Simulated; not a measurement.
**A strain series on KBiTe2 (ordering on rocksalt): isotropic on every length**

KBiTe2 as one 4-atom ordering (R-3m) on the rocksalt lattice, relaxed with r2SCAN in a PAW code, then strained (isotropic on every length; changes of length per length, axes as in the cell below) with the atoms relaxed again within the symmetry that is left. It is trigonal, R-3m (No. 166); conventional cell a = 4.566 Å, c = 24.759 Å, 37.25 Å³ an atom. K is surrounded by 6 Te at 3.54 Å; Bi is surrounded by 6 Te at 3.17 Å; Te is surrounded by 3 Bi at 3.17 Å and 3 K at 3.54 Å. Spin-unpolarised throughout. Whether this structure exists isn't addressed.

```yaml
crystal:
  lattice:
    - [2.28302, 1.31810, 8.25300]
    - [-2.28302, 1.31810, 8.25300]
    - [0.00000, -2.63620, 8.25300]
  atoms:
    - { symbol: K, position: [0.00000, 0.00000, 0.00000] }
    - { symbol: Bi, position: [0.50000, 0.50000, 0.50000] }
    - { symbol: Te, position: [0.23778, 0.23778, 0.23778] }
    - { symbol: Te, position: [0.76222, 0.76222, 0.76222] }
```

Gaps are the least over each mesh (HSE06 4×4×4 when unstrained) and the special points, which keep their unstrained names.

```tsv
strain (%)	gap, HSE06 (eV)	edges, HSE06
-5.0	1.929	(-0.094, -0.003, 0.091) → T
0.0	1.609	(-0.089, 0.005, 0.104) → T
+2.5	1.460	Γ–S₀ (0.29) → T
+5.53	1.291	(-0.109, -0.005, 0.094) → T
```

Between zero and the nearest strains the slope of the HSE06 gap against strain is -0.064 eV per percent for negative and -0.060 for positive strain.

Spin-orbit coupling is left out; in compounds of Pb, Bi, Tl or Hg it can lower a gap by up to about 1 eV, split its edges or invert the bands.

Where an edge lies off the special points, it is a point of the mesh or the k point where a search put PBE's edge or least direct gap, reused for the other functionals, whose own edges may lie a little apart.

Coordinates of k points refer to the reciprocal vectors of the primitive cell of the runs.

Cost: 4 timed runs behind this (HSE06 single point; inputs of 4 atoms) needed 98 s to 7.9 min of wall time each, on 2 to 4 threads (processor not recorded). Launch command of the longest: `dft run input.yaml --threads 2 --pin off --max-ram 2211MiB --backend cpu --events-out ev --progress --plain --runs-dir out`. The program was a development build.
